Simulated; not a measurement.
Problem. Write an input for a single-point calculation of YbSi with PBE (scalar-relativistic), a cutoff of 420 eV (density cutoff 4 times that), a Γ-centred 10×10×10 mesh and Gaussian smearing of 0.05 eV, without spin polarisation. Forces, stress and eigenvalues are wanted. The structure:
```
Yb Si
1.0
     3.6098495703    0.0000000000    0.0000000000
     0.0000000000    3.6098495703    0.0000000000
     0.0000000000    0.0000000000    3.6098495703
Yb Si
1 1
Direct
  0.0000000000 0.0000000000 0.0000000000
  0.5000000000 0.5000000000 0.5000000000
```

Solution. 
```yaml
crystal:
  lattice:
    - [3.6098495703, 0.0, 0.0]
    - [0.0, 3.6098495703, 0.0]
    - [0.0, 0.0, 3.6098495703]
  atoms:
    - { symbol: Yb, position: [0.0, 0.0, 0.0] }
    - { symbol: Si, position: [0.5, 0.5, 0.5] }
basis:
  ecutwfc: 420
  ecutrho_ratio: 4
kpoints:
  mp_grid: { grid: [10, 10, 10] }
hamiltonian:
  xc: pbe
scf:
  occupations: { method: gaussian, width: 0.05 }
output:
  forces: true
  stress: true
  eigenvalues: true
```

Launched as:
```sh
dft run input.yaml --threads 2 --pin off --max-ram 2662MiB --backend cpu --events-out ev --progress --plain --runs-dir out
```

Run as written, it has 28 valence electrons, 925 plane waves at Γ, 48 symmetry operations and 56 irreducible k-points; it took 8 SCF iterations in all. Cost: 2 s on 2 threads of Arm Neoverse V1, on a shared host, peak memory 0.34 GiB.

The structure was built from a prototype; whether the compound forms in it isn't claimed.
